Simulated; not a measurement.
Runs of the program on TiTe. It takes space group Fm-3m (No. 225, cubic). Conventional cell: a = 6.100 Å, b = 6.100 Å, c = 6.100 Å, α = 90.00°, β = 90.00°, γ = 90.00°. Ti (site symmetry m-3m) has 6 Te at 3.05 Å as nearest neighbours. Te (site symmetry m-3m) is surrounded by 6 Ti at 3.05 Å. The cell comes from a database or a generator and needn't be the stable form of this composition.

```csv
task,level,spin,U,cell,k mesh,points for each segment of the path,hubbard projectors,double counting,gap on the mesh (eV),pressure (GPa),relaxed volume (Å³/atom)
band structure,LDA,off,-,as given,6 × 6 × 6,14,-,-,none,-14.6,-
single point,PBE+U,off,Ti d U = 6 eV,as given,8 × 8 × 8,-,ortho-atomic (the default),fll (the default),none,(c),-
single point,PBE+U,off,Ti d U = 4 eV,as given,8 × 8 × 8,-,ortho-atomic (the default),fll (the default),none,-7.6,-
single point,PBE+U,off,Ti d U = 2 eV,as given,8 × 8 × 8,-,ortho-atomic (the default),fll (the default),none,(b),-
relaxation of cell and atoms,PBE+D3(BJ),off,-,relaxed,8 × 8 × 8,-,-,-,none,0.0,21.48
relaxation of cell and atoms,PBE,"SOC, no magnetisation",-,relaxed,6 × 6 × 6,-,-,-,none,0.0,(a)
relaxation of cell and atoms,LDA,off,-,relaxed,6 × 6 × 6,-,-,-,none,0.0,20.98
single point,PBE+U,off,Ti d U = 8 eV,as given,8 × 8 × 8,-,ortho-atomic (the default),fll (the default),none,-4.1,-
```

Alike in all rows: potentials or basis built-in PAW; cutoff (eV) 420; smearing fermi-dirac 0.05 eV.

Fill in the values left out.

(a) 22.60; (b) -9.3; (c) -5.9.

Caveats: U without spin polarisation on a metal has little footing (some runs); the U is typed as a test and isn't derived for this compound (some runs); the volume moved by over 15 % (some runs); the plane-wave basis is chosen anew once the cell has moved, so the energies of steps on either side of that aren't comparable (some runs); the PAW data sets come from PBE, with cores solved anew for the run's functional, which leaves a small shift of forces and pressure (some runs); spin-orbit coupling is left out, which moves the levels of the heavy elements (some runs); pairwise dispersion overbinds metals, which lowers pressure and volume (some runs).

A k mesh can miss the band edges, and rows without SOC leave out spin-orbit coupling on Te.

A gap of «none» marks a metal or a gap under the smearing width.

Wall time of the runs with 2 atoms in the input: LDA band structure, 1.8 s; PBE+U single point (4 runs), 1.8 to 2.1 s each; LDA cell relaxation, 4 s; PBE+D3(BJ) cell relaxation, 5.9 s; PBE cell relaxation with spin-orbit coupling, 22 s. They ran on 2 threads of Arm Neoverse V2. Launch command: `dft run input.yaml --threads 2 --pin off --max-ram 5632MiB --backend cpu --events-out ev --progress --plain --runs-dir out`. The times give a sense of scale, and aren't a controlled comparison. The hosts were shared with other jobs. The program was a development build.
